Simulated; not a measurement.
## What a trial cell of SrIn2Te2S2 relaxes into

Theory: DFT PBE, scalar-relativistic, plane waves, PAW. Cutoff 420 eV, Gaussian smearing, Γ-centred meshes. Cell and atoms relax first on a coarse mesh, the cell is then made exact in the group found at 0.06 to 0.08 Å, and last on a converged mesh; the steps can't lower the symmetry of their start. No spin polarisation.

A trial structure of SrIn2Te2S2 was built thus: random cell by space group and Wyckoff sites (I4mm, No. 107). Lengths were set from tabulated atomic sizes, so they are only a guess.

```
Sr In Te S
1.0
    -3.28325    3.28325    5.12218
     3.28325   -3.28325    5.12218
     3.28325    3.28325   -5.12218
Sr In Te S
1 2 2 2
Direct
  0.30359 0.30359 0.00000
  0.47886 0.97886 0.50000
  0.97886 0.47886 0.50000
  0.50611 0.50611 0.00000
  0.88258 0.88258 0.00000
  0.78278 0.28278 0.50000
  0.28278 0.78278 0.50000
```

The zero of energy is the elements' standard structures at the same level; no fitted shifts are applied.

Task: Which structure results?

Result: The symmetry goes from I4mm (No. 107) to I4/mmm (No. 139). The volume per atom shrinks by 10.6 %, from 31.6 to 28.2 Å³. The shortest distance goes from 2.01 Å (In–S) to 2.70 Å (In–S). The end is written in a standard setting, so origin, axes and order of atoms can differ from the start's. Conventional cell: a = 6.047 Å, c = 10.803 Å. Around Sr lie 4 S at 3.02 Å and 2 Te at 3.31 Å; In is surrounded by 2 S at 2.70 Å and 4 Te at 3.08 Å; Te has 4 In at 3.08 Å, 1 Sr at 3.31 Å and 4 S at 3.68 Å; S has 2 In at 2.70 Å, 2 Sr at 3.02 Å and 4 Te at 3.68 Å.

```
Sr In Te S
1.0
    -3.02335    3.02335    5.40164
     3.02335   -3.02335    5.40164
     3.02335    3.02335   -5.40164
Sr In Te S
1 2 2 2
Direct
  0.00000 0.00000 0.00000
  0.25000 0.75000 0.50000
  0.75000 0.25000 0.50000
  0.30640 0.30640 0.00000
  0.69360 0.69360 0.00000
  0.50000 0.00000 0.50000
  0.00000 0.50000 0.50000
```

Task: How does it come out in energy, and is it a metal?

Result: The energy over the elements is −0.63 eV/atom. The gap on the 8×8×8 mesh of the 7-atom cell is 0 eV (a metal).

The last run used Gaussian smearing of 0.10 eV. These runs have no spin–orbit coupling, which can matter for Te. The reference forms of S and Te are held partly by dispersion forces, which this level lacks. Symmetry constrained the relaxation, so the result can be a saddle point. Another cell of the same search, in C2, lies 188 meV/atom lower, so this cell isn't the stable form at this level.

Timing: 3 of the runs behind this (PBE cell relaxation; inputs of 7 atoms) needed 51 s to 2.4 min of wall time each, on one thread of Arm Neoverse V2. Launch command: `dft run input.yaml --threads 1 --pin off --max-ram 2560MiB --backend cpu --events-out ev --progress --plain --runs-dir out`. The hosts were shared, and the program was a development build.
